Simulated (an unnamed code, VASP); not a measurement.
Fe: VASP beside the unnamed code

File INCAR:

```
SYSTEM = Fe
PREC = Accurate
ENCUT = 520
EDIFF = 1E-7
ISMEAR = -1
SIGMA = 0.1
LREAL = .FALSE.
LASPH = .TRUE.
NELM = 100
ALGO = Normal
ISIF = 2
LWAVE = .FALSE.
LCHARG = .FALSE.
GGA = B5
ALDAX = 1.0
AGGAX = 1.0
AGGAC = 1.0
ALDAC = 0.0
NBANDS = 15
```

The input KPOINTS:

```
regular mesh
0
G
  12 12 12
  0 0 0
```

File POSCAR:

```
Fe
1.0
    0.0000000000      2.5359519175      2.5359519175
    2.5359519175      0.0000000000      2.5359519175
    2.5359519175      2.5359519175      0.0000000000
Fe
2
Direct
    0.1250000000      0.1250000000      0.1250000000
    0.8750000000      0.8750000000      0.8750000000
```

Input for the unnamed code:

```yaml
crystal:
  lattice:
    - [0.0, 2.5359519175, 2.5359519175]
    - [2.5359519175, 0.0, 2.5359519175]
    - [2.5359519175, 2.5359519175, 0.0]
  atoms:
    - { symbol: Fe, position: [0.125, 0.125, 0.125] }
    - { symbol: Fe, position: [0.875, 0.875, 0.875] }
hamiltonian:
  xc: blyp
  pseudopotentials:
    kind: paw
    paw:
      Fe: "pseudopotentials/Fe.paw"
basis:
  ecutwfc: 420
  fft_grid_basis: typed
kpoints:
  mp_grid: { grid: [12, 12, 12], shift: [0, 0, 0] }
magnetization:
  spin_polarized: false
scf:
  occupations: { method: fermi_dirac, width: 0.1 }
  lower_state_search: "off"
output:
  stress: true
```

Alike in both runs: task single point; functional BLYP; k mesh 12 × 12 × 12; occupations fermi-dirac, width 0.1 eV; no spin polarisation.

```csv
,VASP,unnamed code
version,VASP 6.6.1,unnamed code
potentials or method,"VASP PAW PBE potentials, release 64 (Fe)","plane waves (420 eV) with PAW, scalar-relativistic"
plane-wave cutoff (eV),520,420
valence electrons in the cell,16,32
```

|  | VASP | unnamed code | unnamed code less VASP |
| --- | --- | --- | --- |
| pressure (GPa) | -9.3 | -8.9 | +0.41 |

The two sets of potentials don't hold the same shells in valence.

Caveats: the PAW data sets were made with another functional, which shifts forces and pressure a little (VASP); the run has no spin polarisation. Spin polarisation is off, so any magnetic state and its effect on volume and gap are missing.

Cost of the runs:

|  | VASP | unnamed code |
| --- | --- | --- |
| wall time | not given | 1.8 s |
| run on | 1 core | 2 threads |
| processor | Intel Xeon Platinum 8375C (Ice Lake) | Intel Xeon Platinum 8259CL (Skylake/Cascade Lake) |
| launch command | `mpirun -np 1 vasp_std > vasp.out` | not recorded |

Each run was timed once on a shared host, so it is rough. A run may also have computed things that aren't shown. The unnamed code was a development build. These times show the scale of the cost.
